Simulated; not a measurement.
Calculated with an electronic-structure code: NiO, relaxation

Launch command:

```bash
dft run input.yaml --threads 2 --pin off --max-ram 4096MiB --backend cpu --events-out ev --progress --plain --runs-dir out
```

Input:

```yaml
crystal:
  lattice:
    - [0.0, 2.0981311, 2.0981311]
    - [2.0981311, 0.0, 2.0981311]
    - [2.0981311, 2.0981311, 0.0]
  atoms:
    - { symbol: Ni, position: [0.0, 0.0, 0.0], spin: 2.0 }
    - { symbol: O, position: [0.5, 0.5, 0.5] }
kpoints:
  mp_grid: { grid: [10, 10, 10], shift: [0, 0, 0] }
magnetization:
  spin_polarized: true
scf:
  occupations: { method: fermi_dirac, width: 0.01 }
  lower_state_search: "off"
hamiltonian:
  pseudopotentials: { kind: paw }
  xc: pbesol
basis:
  ecutwfc: 420
  fft_grid_basis: typed
relax:
  max_steps: 80
  cell: { p_target: 0.0 }
output:
  forces: true
  stress: true
  eigenvalues: true
  bader: true
  populations: true
  elf: true
  write_potential: true
  volumetric_format: npy
  dos:
    e_range: [-12, 8]
    de: 0.05
    projected: { site_lists: { Ni: [Ni], O: [O] } }
  write_density: true
checkpoint:
  read: saved_state
```

Origin of the cell: a known structure type with other elements, at an estimated volume, so it need not be a known compound.

The saved state is a converged single point of the same cell, with its larger moments on Ni1 up.

Steps («new basis» is an SCF on plane waves selected anew at the same cell):

| step | ΔF (meV/atom) | max force component (eV/Å) | P (GPa) | volume (Å³) | SCF iterations | step was |
| --- | --- | --- | --- | --- | --- | --- |
| 1 | 0.0 | 0.000 | -10.33 | 18.47 | 14 | accepted |
| 2 | -13.7 | 0.000 | -5.95 | 17.99 | 9 | accepted |
| 3 | -19.5 | 0.000 | 1.65 | 17.38 | 7 | accepted |
| 4 | -19.5 | 0.000 | -0.06 | 17.51 | 7 | accepted |
| 5 | -19.5 | 0.000 | 0.00 | 17.50 | 4 | accepted |
| 6 | -17.7 | 0.000 | -0.29 | 17.50 | 8 | new basis |
| 7 | -17.7 | 0.000 | -0.01 | 17.48 | 5 | accepted |
| 8 | -17.7 | 0.000 | -0.01 | 17.48 | 6 | new basis |

The starting structure.

Space group Fm-3m (No. 225); the run's cell has a = 2.967 Å, b = 2.967 Å, c = 2.967 Å, α = 60.00°, β = 60.00°, γ = 60.00°. Shortest distances: Ni–O 2.10 Å, Ni–Ni 2.97 Å, O–O 2.97 Å.

After:

Space group Fm-3m (No. 225); the run's cell has a = 2.913 Å, b = 2.913 Å, c = 2.913 Å, α = 60.00°, β = 60.00°, γ = 60.00°. Shortest distances: Ni–O 2.06 Å, O–O 2.91 Å, Ni–Ni 2.91 Å.

```xyz
2
Lattice="0.0000 2.0599 2.0599 2.0599 0.0000 2.0599 2.0599 2.0599 0.0000" Properties=species:S:1:pos:R:3 pbc="T T T"
Ni    0.0000    0.0000    0.0000
O     2.0599    2.0599    2.0599
```

```yaml
Free_energy_lowered_by: 17.7 meV/atom
Volume_change: -5.36 %
Final_pressure: -0.01 GPa
Relaxation_steps_listed: 8
Formation_energy_elements_under_the_same_functional_gases_as_molecules_uncorrected: -0.513 eV/atom
Gap_on_the_mesh: none (metal)
Site_moments_at_the_end_small_spheres_which_read_low: Ni1 +1.1 μB
Total_moment: 1.37 μB
```

Caveats: the relaxation held the start's symmetry, so the end may be a saddle point.

Time: 27 s on 2 threads of Intel(R) Xeon(R) Platinum 8259CL CPU @ 2.50GHz (Skylake/Cascade Lake), on a shared host, peak memory 0.39 GiB, from a saved density.
